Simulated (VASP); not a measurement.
# TaN (F-43m) in VASP: notebook, part 2 of 2

VASP 6.6.1. The steps go on from the part before.

**4. Single point, PBEsol, collinear spin, ferromagnetic start**

Input file INCAR:

```
SYSTEM = TaN
  PREC = Accurate
  ENCUT = 520
  EDIFF = 1E-6
  ISMEAR = 0
  SIGMA = 0.05
  LREAL = .FALSE.
  LASPH = .TRUE.
  NELM = 60
  ALGO = Normal
  ISIF = 2
  LWAVE = .FALSE.
  LCHARG = .FALSE.
  ISPIN = 2
  MAGMOM = 0.5 0
  LORBIT = 11
  LMAXMIX = 4
  GGA = PS
```

Input file KPOINTS:

```
regular mesh
0
G
  7 7 7
  0 0 0
```

Input file POSCAR:

```
TaN
1.0
    0.0000000000      2.4911437700      2.4911437700
    2.4911437700      0.0000000000      2.4911437700
    2.4911437700      2.4911437700      0.0000000000
Ta N
1 1
Direct
    0.0000000000      0.0000000000      0.0000000000
    0.2500000000      0.2500000000      0.2500000000
```

Potentials or basis: VASP PAW PBE potentials, release 64 (Ta_pv, N).

The run is started by

```bash
$ cat potpaw_PBE.64/Ta_pv/POTCAR potpaw_PBE.64/N/POTCAR > POTCAR
$ mpirun -np 1 vasp_std > vasp.out
```

OUTCAR:

```text
SYSTEM = TaN
   PREC = Accurate
   ENCUT = 520
   EDIFF = 1E-6
   ISMEAR = 0
   LREAL = .FALSE.
   LASPH = .TRUE.
   NELM = 60
   ISIF = 2
   ISPIN = 2
   LORBIT = 11
   GGA = PS

 ion  position               nearest neighbor table
   1  0.000  0.000  0.000-   2 2.16   2 2.16   2 2.16   2 2.16
   2  0.250  0.250  0.250-   1 2.16   1 2.16   1 2.16   1 2.16

  LATTYP: Found a face centered cubic cell.
 ALAT       =     4.9822875400

  Lattice vectors:

 A1 = (   0.0000000000,   2.4911437700,   2.4911437700)
 A2 = (   2.4911437700,   0.0000000000,   2.4911437700)
 A3 = (   2.4911437700,   2.4911437700,   0.0000000000)

Analysis of symmetry for initial positions (statically):
=====================================================================
 Subroutine PRICEL returns:
 Original cell was already a primitive cell.

 Routine SETGRP: Setting up the symmetry group for a
 face centered cubic supercell.

[... 784 lines left out ...]
      7       0.8854      1.00000
      8       3.2852      1.00000
      9       5.4189      0.10884
     10       6.6991      0.00000
     11       8.4413      0.00000
     12       9.3798      0.00000

------------------------ aborting loop because EDIFF is reached ----------------------------------------

  FORCE on cell =-STRESS in cart. coord.  units (eV):
  Direction    XX          YY          ZZ          XY          YZ          ZX
  --------------------------------------------------------------------------------------
  -------------------------------------------------------------------------------------
  Total       -5.8932127     -5.8932127     -5.8932127      0.0000000     -0.0000000      0.0000000
  in kB     -305.3770023   -305.3770023   -305.3770023      0.0000000     -0.0000000      0.0000000
  external PRESSURE =    -305.3770023 kB  Pullay stress =       0.0000000 kB

 VOLUME and BASIS-vectors are now :
 -----------------------------------------------------------------------------
  energy-cutoff  :      520.00
  volume of cell :       30.92
      direct lattice vectors                 reciprocal lattice vectors
     0.000000000  2.491143770  2.491143770    -0.200711017  0.200711017  0.200711017
     2.491143770  0.000000000  2.491143770     0.200711017 -0.200711017  0.200711017
     2.491143770  2.491143770  0.000000000     0.200711017  0.200711017 -0.200711017

 POSITION                                       TOTAL-FORCE (eV/Angst)
 -----------------------------------------------------------------------------------
      0.00000      0.00000      0.00000        -0.000000     -0.000000     -0.000000
      1.24557      1.24557      1.24557         0.000000      0.000000      0.000000
 -----------------------------------------------------------------------------------
    total drift:                               -0.000000     -0.000000     -0.000000

  FREE ENERGIE OF THE ION-ELECTRON SYSTEM (eV)
  ---------------------------------------------------
  free  energy   TOTEN  =       -22.2154348148 eV

  energy  without entropy=      -22.2136588980  energy(sigma->0) =      -22.21454686

 total charge

# of ion       s       p       d       tot
------------------------------------------
    1        0.280   6.164   2.215   8.658
    2        1.241   2.415   0.000   3.656
--------------------------------------------------
tot          1.521   8.579   2.215  12.314

 magnetization (x)

# of ion       s       p       d       tot
------------------------------------------
    1        0.000  -0.000  -0.000  -0.000
    2       -0.000  -0.000   0.000  -0.000
--------------------------------------------------
tot         -0.000  -0.000  -0.000  -0.000
```

stdout:

```text
POSCAR found type information on POSCAR TaN
 POSCAR found :  2 types and       2 ions
 scaLAPACK will be used
 -----------------------------------------------------------------------------
|                                                                             |
|                                                                             |
|     You enforced a specific xc type in the INCAR file but a different       |
|     I HOPE YOU KNOW WHAT YOU ARE DOING!                                     |
|                                                                             |
 -----------------------------------------------------------------------------

 LDA part: xc-table for (Slater+PW92), standard interpolation
 POSCAR, INCAR and KPOINTS ok, starting setup
 FFT: planning ... GRIDC
 FFT: planning ... GRID_SOFT
 FFT: planning ... GRID
 WAVECAR not read
 entering main loop
```

It took 9.6 s on 1 thread of Intel Xeon 6975P-C (Granite Rapids), shared host; peak memory 0.17 GiB.

Results:

```yaml
Free_energy: -22.2154 eV
Pressure: -30.5 GPa
Band_gap_on_the_k_mesh: none (metal or under the smearing width)
Net_moment: 0.00 μB per cell
Valence_electrons_inside_the_program's_atomic_spheres: Ta 8.66; N 3.66
```

Levels at points of the mesh, in eV from the Fermi level:
Spin up:
```
           k point  band 5  band 6  band 7  band 8  band 9  band 10  band 11  band 12
(0.00, 0.00, 0.00)   -6.08   -6.08   -6.08   -1.31    0.34     0.34     4.89     4.89
```
Spin down:
| k point | band 6 | band 7 | band 8 | band 9 | band 10 | band 11 |
| --- | --- | --- | --- | --- | --- | --- |
| (0.00, 0.00, 0.00) | -6.08 | -6.08 | -1.31 | 0.34 | 0.34 | 4.89 |

Caveat: the pressure on the cell as given is tens of GPa; the PAW data sets were made with another functional, which shifts forces and pressure a little.

**5. Single point, PBEsol, collinear spin, zero start**

Input file INCAR:

```
ALGO     = Normal         # electronic algorithm
EDIFF    = 1E-6           # SCF threshold, eV
ENCUT    = 520            # plane-wave cutoff, eV
GGA      = PS             # functional
ISIF     = 2              # what is computed and relaxed
ISMEAR   = 0              # smearing method
ISPIN    = 2              # spin polarisation
LASPH    = True           # aspherical terms in the spheres
LCHARG   = False          # write CHGCAR
LMAXMIX  = 4              # l up to which the mixer works
LORBIT   = 11             # projections on sites
LREAL    = False          # projectors in reciprocal space
LWAVE    = False          # write WAVECAR
MAGMOM   = 0 0            # initial moments
NBANDS   = 19             # bands
NELM     = 60             # most SCF steps
PREC     = Accurate       # precision mode
SIGMA    = 0.05           # smearing width, eV
```

Input file KPOINTS:

```
k-points
0
Gamma
  7 7 7
```

POSCAR is that of step 4.

The run is started by

```bash
$ cat potpaw_PBE.64/Ta_pv/POTCAR potpaw_PBE.64/N/POTCAR > POTCAR
$ mpirun -np 1 vasp_std > vasp.out
```

It took 12 s on 1 thread of Intel Xeon 6975P-C (Granite Rapids), shared host; peak memory 0.18 GiB.

It converged, with:

| Quantity | Value |
| --- | --- |
| Free energy | -22.2154 eV |
| Pressure | -30.5 GPa |
| Band gap on the k mesh | none (metal or under the smearing width) |
| Net moment | 0.00 μB per cell |
| Valence electrons inside the program's atomic spheres | Ta 8.66; N 3.66 |

Levels at points of the mesh, in eV from the Fermi level:
Spin up:
| k point | band 5 | band 6 | band 7 | band 8 | band 9 | band 10 | band 11 | band 12 |
| --- | --- | --- | --- | --- | --- | --- | --- | --- |
| (0.00, 0.00, 0.00) | -6.08 | -6.08 | -6.08 | -1.31 | 0.34 | 0.34 | 4.89 | 4.89 |
Spin down:
```csv
k point,band 4,band 5,band 6,band 7,band 8,band 9,band 10,band 11,band 12,band 13
"(0.00, 0.00, 0.00)",-16.52,-6.08,-6.08,-6.08,-1.31,0.34,0.34,4.89,4.89,4.89
```

Caveat: the pressure on the cell as given is tens of GPa; the PAW data sets were made with another functional, which shifts forces and pressure a little.

**6. Single point, PBEsol, collinear spin, random start**

Input file INCAR:

```
SYSTEM = TaN
PREC = Accurate
ENCUT = 520
EDIFF = 1E-6
ISMEAR = 0
SIGMA = 0.05
LREAL = .False.
LASPH = .True.
NELM = 60
ALGO = Fast
ISIF = 2
LWAVE = .False.
LCHARG = .False.
ISPIN = 2
MAGMOM = -0.23 0
LORBIT = 11
LMAXMIX = 4
GGA = PS
NBANDS = 19
```

Input file KPOINTS:

```
Automatic mesh
0
Gamma
  7 7 7
  0 0 0
```

POSCAR is that of step 5.

Potentials or basis: VASP PAW PBE potentials, release 64 (Ta_pv, N).

The run is started by

```bash
$ cat potpaw_PBE.64/Ta_pv/POTCAR potpaw_PBE.64/N/POTCAR > POTCAR
$ mpirun -np 1 vasp_std > vasp.out
```

It took 14 s on 1 thread of Intel Xeon 6975P-C (Granite Rapids), shared host; peak memory 0.18 GiB.

The run converged. Its results:

```yaml
Free_energy: -22.2154 eV
Pressure: -30.6 GPa
Band_gap_on_the_k_mesh: none (metal or under the smearing width)
Net_moment: 0.00 μB per cell
Valence_electrons_inside_the_program's_atomic_spheres: Ta 8.66; N 3.66
```

Levels at points of the mesh, in eV from the Fermi level:
Spin up:
| k point | band 6 | band 7 | band 8 | band 9 | band 10 | band 11 |
| --- | --- | --- | --- | --- | --- | --- |
| (0.00, 0.00, 0.00) | -6.08 | -6.08 | -1.31 | 0.34 | 0.34 | 4.89 |
Spin down:
| k point | band 6 | band 7 | band 8 | band 9 | band 10 | band 11 |
| --- | --- | --- | --- | --- | --- | --- |
| (0.00, 0.00, 0.00) | -6.08 | -6.08 | -1.31 | 0.34 | 0.34 | 4.89 |

Caveat: the pressure on the cell as given is tens of GPa; the PAW data sets were made with another functional, which shifts forces and pressure a little. Spin-orbit coupling is left out, which matters for the levels of Ta.

**7. Summary**

| level | spin | U | gap on the mesh (eV) | pressure (GPa) | moment (μB) |
| --- | --- | --- | --- | --- | --- |
| r2SCAN+U | off | Ta d U = 3 eV | none | -24.3 | - |
| PBEsol | collinear, ferromagnetic start | - | none | -30.5 | 0.00 |
| PBEsol | collinear, zero start | - | none | -30.5 | 0.00 |
| PBEsol | collinear, random start | - | none | -30.6 | 0.00 |

Alike in all rows: task single point; potentials or basis VASP PAW PBE potentials, release 64 (Ta_pv, N); cell as given; k mesh 7 × 7 × 7; cutoff (eV) 520; smearing gaussian 0.05 eV.

Every run on the cell as given and a fine mesh finds a metal. The pressure there spans -30.6 GPa (PBEsol) to -24.3 GPa (r2SCAN+U); a positive pressure means that this level wants a larger cell, a negative one a smaller.

Caveats: the PAW data sets were made with another functional, which shifts forces and pressure a little; the pressure on the cell as given is tens of GPa (some runs); U without spin polarisation on a metal has little footing (some runs).

Total energies depend on the potentials used, so only differences within one code and one set of settings carry meaning.
